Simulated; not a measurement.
Which arrangement of a defect in monoclinic HfO2 is lowest?

Calculated with an electronic-structure code (density functional theory, PAW, plane waves); no spin–orbit coupling unless a column names it. Supercell Hf32O63C, charge +1, a = 10.192 Å, b = 10.353 Å, c = 10.541 Å, α = 90.00°, β = 99.61°, γ = 90.00°, the single k point (¼, ¼, ¼) without its symmetry partners. All starts hold the same atoms, so total energies compare directly. Each was relaxed with PBEsol in a fixed cell; other functionals are single points on PBEsol atoms.

Starts (places in fractions of the cell):
- start 1: C started on an O site at (0.276, 0.629, 0.510)
- start 2: C started on an O site at (0.464, 0.419, 0.580)

Question: Which start is likely to end lowest, and by about how much?

Answer: PBEsol: start 2, by 0.30 eV over the next; HSE06: start 2, by 0.09 eV over the next.

| start | PBEsol energy above the lowest (eV) | HSE06 energy above the lowest (eV) | moment (μB, PBEsol) | nearest atoms at the end (Å) |
| --- | --- | --- | --- | --- |
| start 1 | 0.30 | 0.09 | 3.0‡ | Hf 2.26, Hf 2.31, Hf 2.35, Hf 2.39 |
| start 2 | 0.00 | 0.00 | 3.0‡ | Hf 2.25, Hf 2.26, Hf 2.39, O 2.51 |

The functionals agree on the lowest. By HSE06 the Boltzmann weight of the second against the lowest is about 0.3 at 1000 K, before site counts and vibrations.

Nearest atoms count from the first placed atom, else from the first vacant site. Each end is a point of small forces, not tested as a minimum, and a lower structure may exist that no start reached.

‡ the moment ended far from its start, and no run at another spin was made to compare.

Wall-clock times with 96 atoms in the input: PBEsol relaxation (2 runs), 9.1 to 12 s each; HSE06 single point (2 runs), 1.7 to 2 min each. They ran on one NVIDIA GB200 GPU, with 8 threads of Arm Neoverse V2. Launch command: `dft run in.yaml --threads 8 --pin off --max-ram 118750MiB --runs-dir r --events-out ev --progress --plain --backend cuda --devices 0, --max-vram 170GiB`. The times give a sense of scale, and aren't a controlled comparison. The hosts were shared, and the program was a development build.
